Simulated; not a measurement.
# In3SbAs2 and its competing phases

The calculation used DFT PBE, scalar-relativistic, plane waves, PAW. Settings: cutoff 420 eV, Γ-centred meshes spaced at most about 0.3 Å⁻¹, and about 0.25 Å⁻¹ or finer for metals (2π included), Gaussian smearing. No spin polarisation.

Formation energies are uncorrected and refer to the elements' standard structures at the same level.

All energies are static (0 K, no zero-point motion). For metals, differences of a few meV/atom aren't resolved. These runs have no spin–orbit coupling, which can matter for Sb. The reference form of As is held partly by dispersion forces, which this level lacks.

The competitors are the elements and 9 reference phases of this chemical system (from databases or known types, among them In2Sb, In2SbAs, In3As, In3Sb, In5Sb3, InAs, InSb, InSb3), relaxed at the same level; other known phases may be missing.

The candidate was reached from: Sb and As ordered on zinc blende sites.

```cif
data_structure
_symmetry_space_group_name_H-M 'P3m1'
_symmetry_Int_Tables_number 156
_cell_length_a 4.4810
_cell_length_b 4.4810
_cell_length_c 10.9911
_cell_angle_alpha 90.000
_cell_angle_beta 90.000
_cell_angle_gamma 120.000
_cell_volume 191.13
loop_
_atom_site_label
_atom_site_type_symbol
_atom_site_symmetry_multiplicity
_atom_site_Wyckoff_symbol
_atom_site_fract_x
_atom_site_fract_y
_atom_site_fract_z
_atom_site_occupancy
In1 In 1 a 0.00000 0.00000 0.00025 1
In2 In 1 b 0.33333 0.66667 0.67895 1
In3 In 1 c 0.66667 0.33333 0.31995 1
Sb1 Sb 1 b 0.33333 0.66667 0.41821 1
As1 As 1 a 0.00000 0.00000 0.75587 1
As2 As 1 c 0.66667 0.33333 0.07677 1
```

Q: Where does it stand against these competitors?

A: Not stable. Its formation energy is -0.183 eV/atom. The lowest competing mixture at this composition is this:

```
phase      space group             source  share of atoms  ΔE_f (eV/atom)
 InAs  F-43m (No. 216)  Materials Project          0.6667          -0.244
 InSb  F-43m (No. 216)                COD          0.3333          -0.128
```

The mixture lies at -0.205 eV/atom, and the candidate lies 22 meV/atom above it. The candidate matches no cell in the subsets of the Crystallography Open Database and the Materials Project at hand. That margin is within the range where metastable phases are often made. Whether it is a true minimum wasn't tested by phonons.
